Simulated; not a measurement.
The calculation used an electronic-structure code, DFT PBE, scalar-relativistic, plane waves, PAW. Settings: cutoff 420 eV, Γ-centred meshes spaced at most about 0.3 Å⁻¹, and about 0.25 Å⁻¹ or finer for metals (2π included), Gaussian smearing. No spin polarisation in the final relaxations.

These are static total energies at zero pressure. All come from trial cells, and lower structures may exist.

Task: Order these relaxed structures of LuGe3O by energy, lowest first, with the energy over the lowest of them.
A. Space group P4mm (No. 99), tetragonal, a = 4.578 Å, c = 4.263 Å. Lu is surrounded by 12 Ge at 3.06–3.25 Å and 4 O at 3.61 Å; Ge on a site of symmetry 2mm is surrounded by 2 O at 2.37 Å, 2 Ge at 2.88 Å and 4 Lu at 3.06–3.19 Å; Ge on a site of symmetry 4mm has 1 O at 1.90 Å, 1 O at 2.36 Å, 4 Ge at 2.88 Å and 4 Lu at 3.25 Å; O is surrounded by 1 Ge at 1.90 Å, 5 Ge at 2.36–2.37 Å and 4 Lu at 3.61 Å.
B. Space group P-6m2 (No. 187), hexagonal, a = 4.245 Å, c = 6.050 Å. Lu is surrounded by 8 Ge at 3.02–3.03 Å; Ge on a site of symmetry 3m has 1 Ge at 2.47 Å, 3 O at 2.75 Å, 3 Ge at 2.75 Å and 3 Lu at 3.03 Å; around Ge on a site of symmetry -6m2 lie 3 O at 2.45 Å, 6 Ge at 2.75 Å and 2 Lu at 3.02 Å; O is surrounded by 3 Ge at 2.45 Å and 6 Ge at 2.75 Å.
C. Space group P4/mmm (No. 123), tetragonal, a = 3.125 Å, c = 9.783 Å. Lu has 4 O at 2.21 Å; Ge on a site of symmetry 4mm is surrounded by 4 Ge at 2.94 Å, 1 O at 2.96 Å and 4 Ge at 3.12 Å; Ge on a site of symmetry 4/mmm has 8 Ge at 2.94 Å and 4 Ge at 3.12 Å; around O lie 4 Lu at 2.21 Å and 2 Ge at 2.96 Å.

Result: C (0 meV/atom), A (437 meV/atom), B (852 meV/atom). Forms: C P4/mmm; A P4mm; B P-6m2. Counting Ge or Lu atoms around O (for each partner element, those within 1.25 times its shortest distance or 1.15 times the sum of covalent radii, where it is the nearest in units of that sum or under 1.3; a plus sign parts groups by distance over the sum of covalent radii; the shortest distance is added where it exceeds 1.18 times the sum of covalent radii): C has O 4; A has O 1+5; B has O 9 from 2.5 Å. B holds Ge–Ge pairs (shortest 2.47 Å) (bonds between like non-metal atoms; other contacts aren't counted).

A magnetic state wasn't ruled out in cells without spin, among them P-6m2. Cells relaxed within their symmetry can be saddle points. Some types were kept out of the candidates beforehand, so the set may lack a known form.

Run times: 3 of the runs behind this (PBE cell relaxation; inputs of 5 atoms) needed 3.8 to 4.9 min of wall time each, on one thread of Arm Neoverse V1. Launch command: `dft run input.yaml --threads 1 --pin off --max-ram 2560MiB --backend cpu --events-out ev --progress --plain --runs-dir out`. The hosts were shared, and the program was a development build.
